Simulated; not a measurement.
Input

```yaml
crystal:
  lattice:
    - [0.0, 2.2054966062, 2.2054966062]
    - [2.2054966062, 0.0, 2.2054966062]
    - [2.2054966062, 2.2054966062, 0.0]
  atoms:
    - { symbol: Ta, position: [0.0, 0.0, 0.0] }
hamiltonian:
  xc: rpbe
  pseudopotentials:
    kind: paw
    paw:
      Ta: "pseudopotentials/Ta.paw"
basis:
  ecutwfc: 420
  fft_grid_basis: typed
kpoints:
  mp_grid: { grid: [14, 14, 14], shift: [0, 0, 0] }
magnetization:
  spin_polarized: false
scf:
  occupations: { method: fermi_dirac, width: 0.1 }
  lower_state_search: "off"
output:
  stress: true
  write_density: true
  write_potential: true
  elf: true
  volumetric_format: npy
```

Terminal output

```
Engine: dft, aarch64-unknown-linux-gnu
Pseudopotentials: kind: paw
Pseudopotential: Ta, paw, valence charge 13, recommended cutoff 420 eV (normal) 
Functional definition: RPBE
  parameter kappa = 0.804
  parameter beta = 0.06672455060314922
  exchange = rpbe_x(kappa = kappa, mu = beta*pi^2/3)
  correlation = pbe_c(beta = beta)
Crystal: 1 atoms, lattice volume = 21.456 Å³
Basis set: ecut = 420 eV, 411 PW (Γ)
Bands: 11, of which v1, the nominal top of the filled ones, is band 7 counted from 1 (6 counted from 0)
Symmetry: 48 space group operations
Space group: Fm-3m (ITA 225), of the structure as read, at distance tolerance 2.8e-5 Å
k-points: 104 of 2744
Non-local potential: Ta, projectors of the file, l = 0: 3, l = 1: 2, l = 2: 2, l = 3: 1
PAW form: soft (Blöchl's): semilocal exchange-correlation on the pseudo side does not see the compensation charge
PAW frozen core: Ta, regenerated for the run's functional, and the local potential with it (the file was generated under x = pbe(κ = 0.804, μ = 0.2195149727645171), c = pbe(β = 0.06672455060314922))
PAW one-centre angular grid: Ta, 590 points (default); XC on 64 Gauss nodes
Initial density: superposition of atomic densities (neutral atoms: chi_scale 0, normalization atom), corrected by the library's trained network
Initial wavefunctions: pseudopotential atomic-orbital guess
Functional: x = rpbe, c = pbe(β = 0.06672455060314922)
SCF iter   1: F=—  HF=-9944.468121 eV  |F-HF|=—  |Δ(HF+E_count)|=         —  Δρ=4.01e-3  dr2=2.57e-3  ethr=1.77e-3  ⟨swp⟩=5.2  Hψ=6398  notcnv=0
SCF iter   2: F=—  HF=-9944.468324 eV  |F-HF|=—  |Δ(HF+E_count)|=   2.03e-4  Δρ=2.71e-3  dr2=1.19e-3  ethr=1.97e-5  ⟨swp⟩=1.7  Hψ=2128  notcnv=0
SCF iter   3: F=—  HF=-9944.468420 eV  |F-HF|=—  |Δ(HF+E_count)|=   9.59e-5  Δρ=4.74e-4  dr2=1.53e-5  ethr=9.16e-6  ⟨swp⟩=2.3  Hψ=1471  notcnv=0
SCF iter   4: F=—  HF=-9944.468418 eV  |F-HF|=—  |Δ(HF+E_count)|=   1.98e-6  Δρ=2.12e-4  dr2=2.80e-6  ethr=1.18e-7  ⟨swp⟩=2.4  Hψ=1707  notcnv=0
SCF iter   5: F=—  HF=-9944.468420 eV  |F-HF|=—  |Δ(HF+E_count)|=   1.69e-6  Δρ=5.53e-5  dr2=3.30e-7  ethr=2.15e-8  ⟨swp⟩=2.8  Hψ=1749  notcnv=0
SCF iter   6: F=-9944.468420 eV  HF=-9944.468420 eV  |F-HF|=5.89e-9  |Δ(HF+E_count)|=   6.51e-8  Δρ=1.34e-5  dr2=1.58e-8  ethr=7.69e-10  ⟨swp⟩=8.5  Hψ=6478  notcnv=0
SCF 1 converged in 6 iterations: F = -9944.468420 eV  dr2 = 1.58e-8
SCF converged after 6 iterations
Free energy (F): -9944.468420 eV
Harris-Foulkes:  -9944.468420 eV  (|F-HF|=5.89e-9)
Internal energy: -9944.421649 eV  (E = F + TS)
E sigma→0 (E₀):  -9944.445035 eV
Entropy (-TS):   -0.046770 eV (-46.770 meV/atom)
Fermi energy:    15.639783 eV
--- Per-component energies (eV) ---
  E_band       = -149.312278
  E_kinetic    = 360.508001
  E_local      = -645.234290  (includes V_loc(G=0)·N_el)
  E_nonlocal   = 12.039185
  E_hartree    = 217.685693
  E_xc         = -216.803545
  E_vxc        = -201.212046  (∫ρ·V_xc dr)
  E_paw        = -8407.857336  (= ΣΔE_a)
  E_vpaw       = -110.785581  (= ΣTr[D̂ρ^β])
  E_aug_tail   = 0.000142  (compensation charges beyond the density's cutoff)
  E_ewald      = -1264.731672
  E_core_change = -0.027827  (= ΣΔE_core)
  E_smearing   = -0.046770  (= −TS)
  E_closure    = 0.000000  (closes the sum)
  Σ components = -9944.468420   (vs F -9944.468420, Δ=0.00e0)
--- Stress (GPa, compression-positive) ---
      -16.626724       0.000000       0.000000
        0.000000     -16.626724      -0.000000
       -0.000000      -0.000000     -16.626724
  P = ⅓ Tr σ = -16.6267 GPa (-166.267 kbar)
--- Band table (eV; the first three rows and the last of 104) ---
  k-point 0: bands = ["-52.3535", "-18.4605", "-18.4605", "-18.4605", "8.0853", "16.1035", "16.1035", "16.1035", "18.6116", "18.6116", "27.4047"]
  k-point 1: bands = ["-52.3512", "-18.4935", "-18.4649", "-18.4649", "8.2593", "15.9563", "16.1851", "16.1851", "18.5391", "18.5391", "27.7590"]
  k-point 2: bands = ["-52.3447", "-18.5850", "-18.4772", "-18.4772", "8.7587", "15.5972", "16.3737", "16.3737", "18.4132", "18.4132", "28.5745"]
  k-point 103: bands = ["-52.2910", "-18.9197", "-18.8382", "-18.7002", "13.2353", "14.1582", "15.0814", "17.5499", "21.0705", "23.7969", "24.0355"]
```

The RPBE equation of state behind this took 1.1 s on 2 threads (processor not recorded). The program was a development build.
